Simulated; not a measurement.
# TiH2 (fluorite type): how the settings move a single-point run

Question: which choices in the input matter for TiH2 (fluorite type)?

Program: an electronic-structure code. Level of theory: reference: DFT, PBE, all-electron LAPW, scalar-relativistic. These are calculated values, not measurements.

## (1) The structure to begin with

It takes space group Fm-3m (No. 225, cubic). Conventional cell: a = 4.424 Å, b = 4.424 Å, c = 4.424 Å, α = 90.00°, β = 90.00°, γ = 90.00°. Ti (site symmetry m-3m) is surrounded by 8 H at 1.92 Å. H (site symmetry -43m) is surrounded by 4 Ti at 1.92 Å.

Coordinates:

```cif
data_structure
_symmetry_space_group_name_H-M 'P 1'
_symmetry_Int_Tables_number 1
_cell_length_a 3.1281
_cell_length_b 3.1281
_cell_length_c 3.1281
_cell_angle_alpha 60.000
_cell_angle_beta 60.000
_cell_angle_gamma 60.000
_cell_volume 21.64
loop_
_atom_site_label
_atom_site_type_symbol
_atom_site_fract_x
_atom_site_fract_y
_atom_site_fract_z
_atom_site_occupancy
Ti1 Ti 0.00000 0.00000 0.00000 1
H1 H 0.25000 0.25000 0.25000 1
H2 H 0.75000 0.75000 0.75000 1
```

## (2) Reference

input.yaml

```yaml
crystal:
  lattice:
    - [0.0, 2.2119148615, 2.2119148615]
    - [2.2119148615, 0.0, 2.2119148615]
    - [2.2119148615, 2.2119148615, 0.0]
  atoms:
    - { symbol: Ti, position: [0.0, 0.0, 0.0] }
    - { symbol: H, position: [0.25, 0.25, 0.25] }
    - { symbol: H, position: [0.75, 0.75, 0.75] }
kpoints:
  mp_grid: { grid: [12, 12, 12] }
  band_path:
    path:
      - [0.0, 0.0, 0.0]
      - [0.5, 0.0, 0.5]
      - [0.625, 0.25, 0.625]
      - [0.375, 0.375, 0.75]
      - [0.0, 0.0, 0.0]
      - [0.5, 0.5, 0.5]
      - [0.5, 0.25, 0.75]
      - [0.5, 0.0, 0.5]
    npoints: 14
scf:
  occupations: { method: fermi_dirac, width: 0.08 }
hamiltonian:
  xc: pbe
  pseudopotentials: { kind: all_electron, lapw: { basis_error: 0.001 } }
output:
  forces: true
  stress: true
  eigenvalues: true
  populations: true
  dos: { projected: true, de: 0.2, e_range: [-14, 8] }
```

Launch:

```bash
> dft run input.yaml --threads 1 --pin off --max-ram 3072MiB --backend cpu --events-out ev --progress --plain --runs-dir out
```

## (3) Variant: xc pbesol, xc_grid 3

input.yaml, as its differences from that of step 2:

```diff
@@ -25,3 +25,3 @@
 hamiltonian:
-  xc: pbe
+  xc: pbesol
   pseudopotentials: { kind: all_electron, lapw: { basis_error: 0.001 } }
@@ -32,2 +32,3 @@
   populations: true
-  dos: { projected: true, de: 0.2, e_range: [-14, 8] }
+basis:
+  xc_grid: 3
```

**Question.** What will these runs give? Wanted: for each run, ending; energy change; pressure; gap; force.

The runs gave:

| run | ending | energy change | pressure (GPa) | gap (eV) | force (eV/Å) | cycles | time |
| --- | --- | --- | --- | --- | --- | --- | --- |
| reference | converged | - | 0.0 | 0.00 | 0.00 | 7 | 11 s |
| 1: xc pbesol, xc_grid 3 | converged | not comparable | -4.6 | 0.00 | 0.00 | 7 | 12 s |

Times don't compare one to one where runs were asked for different outputs or read a saved state (see the inputs); cycles may leave out searches for a lower state.

Residual by cycle in the longest SCF loop of each run; runs are numbered as in the table. The quantity is the density residual dr2, in eV.

```
cycle  reference    run 1
    1       1.18     1.13
    2       0.18    0.166
    3     0.0343   0.0331
    4     4.7e-5   4.4e-5
    5     1.1e-5   9.3e-6
    6     4.5e-8   5.3e-8
    7     1.4e-9  9.3e-10
```

Total energies don't compare across a change of functional; the pressure goes from 0.0 to -4.6 GPa. The numerical grids changed too. The reference leaves spin out although Ti can carry a moment, so its state need not be the lowest.

Cost: of two timed runs behind this (inputs of 3 atoms), the shorter took 11 s of wall time and the longer 12 s, on one thread of Arm Neoverse V1. The hosts were shared with other jobs. The program was a development build.
